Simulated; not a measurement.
Below is a relaxed structure of HfSi5. The cell was found from a structure generator's guess, not taken from experiment.

Computed with DFT PBE, scalar-relativistic, plane waves, PAW. Cutoff 420 eV, Γ-centred mesh, Gaussian smearing, no spin polarisation.

```yaml
crystal:
  lattice:
    - [5.44510, 0.00000, 0.00000]
    - [-2.72255, 4.71560, 0.00000]
    - [0.00000, 0.00000, 4.10969]
  atoms:
    - { symbol: Hf, position: [0.00000, 0.00000, 0.50000] }
    - { symbol: Si, position: [0.50000, 0.00000, 0.50000] }
    - { symbol: Si, position: [0.00000, 0.50000, 0.50000] }
    - { symbol: Si, position: [0.50000, 0.50000, 0.50000] }
    - { symbol: Si, position: [0.33333, 0.66667, 0.00000] }
    - { symbol: Si, position: [0.66667, 0.33333, 0.00000] }
```

Formation energies are uncorrected and refer to the elements' standard structures at the same level.

Question: What space group does it have?

Answer: P6/mmm (No. 191). Conventional cell: a = 5.445 Å, c = 4.110 Å. Hf is surrounded by 6 Si at 2.72 Å; around Si on a site of symmetry mmm lie 8 Si at 2.59–2.72 Å and 2 Hf at 2.72 Å; Si on a site of symmetry -6m2 has 6 Si at 2.59 Å.

Question: What is its formation energy per atom?

Answer: +0.46 eV/atom. It can't be a ground state, since the elements alone are lower.

Question: Is it a metal?

Answer: Yes, bands cross the Fermi level on the 12×12×10 mesh.

The last run used a 12×12×10 mesh (in the run's order of axes) for its 6-atom cell and Gaussian smearing of 0.10 eV. Spin–orbit coupling, which can matter for Hf, is left out. Symmetry constrained the relaxation, so the result can be a saddle point. Another cell of HfSi5 relaxed alike, in P-6m2, lies 0.37 eV/atom lower, so this cell isn't the stable form at this level.

Wall-clock times, where recorded: PBE single point (12 atoms), 5.9 s; PBE cell relaxation (4 runs, 6 to 12 atoms), 72 to 89 s each. They ran on one thread of AMD EPYC 7R32 (Zen 2). Launch command: `dft run input.yaml --threads 1 --pin off --max-ram 2560MiB --backend cpu --events-out ev --progress --plain --runs-dir out`. Each time covers all that its run computed. The hosts were shared, so the times are rough. The program was a development build.
